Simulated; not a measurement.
Computed with an electronic-structure code, DFT PBE, scalar-relativistic, plane waves, PAW. Cutoff 420 eV, Γ-centred meshes of about 0.25 Å⁻¹ or finer for metals and 0.3 Å⁻¹ for insulators (2π included), Gaussian smearing. No spin polarisation.

Temperature and zero-point effects are left out.

Two relaxed structures of B₃N:

1.

```
B N
1.0
     4.22212    0.00000    0.00000
    -2.11106    3.65646    0.00000
     0.00000    0.00000    4.62147
B N
6 2
Direct
  0.13942 0.27884 0.15699
  0.72116 0.86058 0.15699
  0.13942 0.86058 0.15699
  0.86058 0.13942 0.84301
  0.86058 0.72116 0.84301
  0.27884 0.13942 0.84301
  0.33333 0.66667 0.24136
  0.66667 0.33333 0.75864
```

2.

```
B N
1.0
     1.27526    0.73627    4.84191
    -1.27526    0.73627    4.84191
     0.00000   -1.47254    4.84191
B N
3 1
Direct
  0.98016 0.98016 0.98016
  0.38631 0.38631 0.38631
  0.50504 0.50504 0.50504
  0.87848 0.87848 0.87848
```

Task: Which form is favoured at zero pressure, and by what margin per atom?

Result: Cell 2 is lower, by 174 meV/atom. Cell 1 has space group P-3m1 (No. 164), 8.9 Å³/atom and no gap on its mesh; cell 2 has space group R3m (No. 160), 6.8 Å³/atom and no gap. Counting B atoms around N (those within 1.25 times the shortest such distance or 1.15 times the sum of covalent radii, 1.27 where that leaves under three), cell 1 has N 3 and cell 2 has N 4. Cell 1 holds B–B units of three or more atoms (shortest 1.77 Å); cell 2 holds B–B nets (shortest 1.72 Å). Both come from trial cells of a structure search, whose lowest cell (P222_1, 6.7 Å³/atom) lies 148 meV/atom below the lower of the two.

Weakly bound directions are ill-defined at this level, which has no dispersion term (P-3m1), and this can change margins and order among such cells. Trial moments fell under 0.15 μB along the way in P-3m1 and R3m; another start might hold them. Cells relaxed within their symmetry can be saddle points. Some types were kept out of the candidates beforehand, so the set may lack a known form.

Wall time of the runs with 4 to 8 atoms in the input, where recorded: PBE single point (4 runs), 6 to 13 s each on one thread; PBE cell relaxation (3 runs), 41 s to 2.2 min each on 1 to 4 threads. They ran on Arm Neoverse V1. Launch command of the longest: `dft run input.yaml --threads 1 --pin off --max-ram 2560MiB --backend cpu --events-out ev --progress --plain --runs-dir out`. The times give a sense of scale, and aren't a controlled comparison. The hosts were shared, and the program was a development build.
